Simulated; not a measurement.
Hf₃ZrTe₈: rattling a relaxed structure

The structure comes from a generated guess, relaxed at this level; another structure or a mixture of phases may lie lower.

All numbers below come from DFT PBE, scalar-relativistic, plane waves, PAW. Cutoff 420 eV; k points 4×10×4 on the computed 12-atom cell (Γ-centred); Gaussian smearing, width 0.10 eV; no spin polarisation.

The cell below (12 atoms, space group P2/m (No. 10)) is relaxed within its symmetry.

```yaml
crystal:
  lattice:
    - [9.94396, 0.00000, 0.05402]
    - [0.00000, 3.96916, 0.00000]
    - [-0.42906, 0.00000, 9.94190]
  atoms:
    - { symbol: Zr, position: [0.50000, 0.50000, 0.50000] }
    - { symbol: Hf, position: [0.74944, 0.00000, 0.74925] }
    - { symbol: Hf, position: [0.00000, 0.50000, 0.00000] }
    - { symbol: Hf, position: [0.25056, 0.00000, 0.25075] }
    - { symbol: Te, position: [0.79286, 0.00000, 0.03981] }
    - { symbol: Te, position: [0.04276, 0.50000, 0.28980] }
    - { symbol: Te, position: [0.29019, 0.00000, 0.54010] }
    - { symbol: Te, position: [0.54304, 0.50000, 0.79170] }
    - { symbol: Te, position: [0.45696, 0.50000, 0.20830] }
    - { symbol: Te, position: [0.70981, 0.00000, 0.45990] }
    - { symbol: Te, position: [0.95724, 0.50000, 0.71020] }
    - { symbol: Te, position: [0.20714, 0.00000, 0.96019] }
```

For the test it was strained at random (σ = 1.5 % a component), the atoms were moved at random (σ = 0.15 Å), and all was relaxed again on a coarse 6×2×2 mesh (in the run’s order of axes) with 0.20 eV smearing, with no symmetry imposed.

Weakly bound directions are ill-defined at this level, which has no dispersion term. Spin–orbit coupling, which can matter for Hf and Te, is left out.

Q: Does it come back?

A: It returns, within 1 meV/atom of the unmoved cell on that mesh and with the same symmetry when read at 0.1 Å. So it is stable against the distortions that fit this cell and that this random move excites. Modes that don't fit the cell aren't tested.

Wall-clock times with 12 atoms in the input, where recorded: PBE single point, 26 s; PBE cell relaxation (2 runs), 5.2 to 8.5 min each. They ran on 4 threads of Intel Xeon at 2.5 GHz (Skylake/Cascade Lake). Launch command: `dft run input.yaml --threads 4 --pin off --max-ram 8192MiB --backend cpu --events-out ev --progress --plain --runs-dir out`. The times give a sense of scale, and aren't a controlled comparison. The hosts were shared, so the times are rough. The program was a development build.
